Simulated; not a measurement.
Al4Ni3Pt: rattling a relaxed structure

The structure comes from a generated guess, relaxed at this level; another structure or a mixture of phases may lie lower.

Method: DFT PBE, scalar-relativistic, plane waves, PAW. Settings: cutoff 420 eV, Γ-centred mesh 6×6×14 on the computed 8-atom cell, Gaussian smearing of 0.10 eV; no spin polarisation.

The cell below (8 atoms, space group P4/mmm (No. 123)) is relaxed within its symmetry.

```
Al Ni Pt
1.0
     5.87524    0.00000    0.00000
     0.00000    5.87524    0.00000
     0.00000    0.00000    2.96822
Al Ni Pt
4 3 1
Direct
  0.74012 0.25988 0.50000
  0.74012 0.74012 0.50000
  0.25988 0.25988 0.50000
  0.25988 0.74012 0.50000
  0.00000 0.50000 0.00000
  0.50000 0.50000 0.00000
  0.50000 0.00000 0.00000
  0.00000 0.00000 0.00000
```

For the test it was strained at random (σ = 1.5 % a component), the atoms were moved at random (σ = 0.15 Å), and all was relaxed again on a coarse 8×4×4 mesh (in the run’s order of axes) with 0.20 eV smearing, with no symmetry imposed.

Spin–orbit coupling, which can matter for Pt, is left out. Trial moments died out on the coarse mesh, so the last step has no spin; another magnetic start might hold.

Question: Does it come back?

Answer: It returns, within 1 meV/atom of the unmoved cell on that mesh and with the same symmetry when read at 0.1 Å. So it is stable against the distortions that fit this cell and that this random move excites. Modes that don't fit the cell aren't tested.

Wall-clock times with 8 atoms in the input, where recorded: PBE single point (2 runs), 8.8 to 45 s each; PBE cell relaxation (2 runs), 2.4 to 4.3 min each. They ran on one thread of AMD EPYC 7R43 (Zen 3). Launch command: `dft run input.yaml --threads 1 --pin off --max-ram 2560MiB --backend cpu --events-out ev --progress --plain --runs-dir out`. This isn't a like-for-like benchmark. The hosts were shared, and the program was a development build.
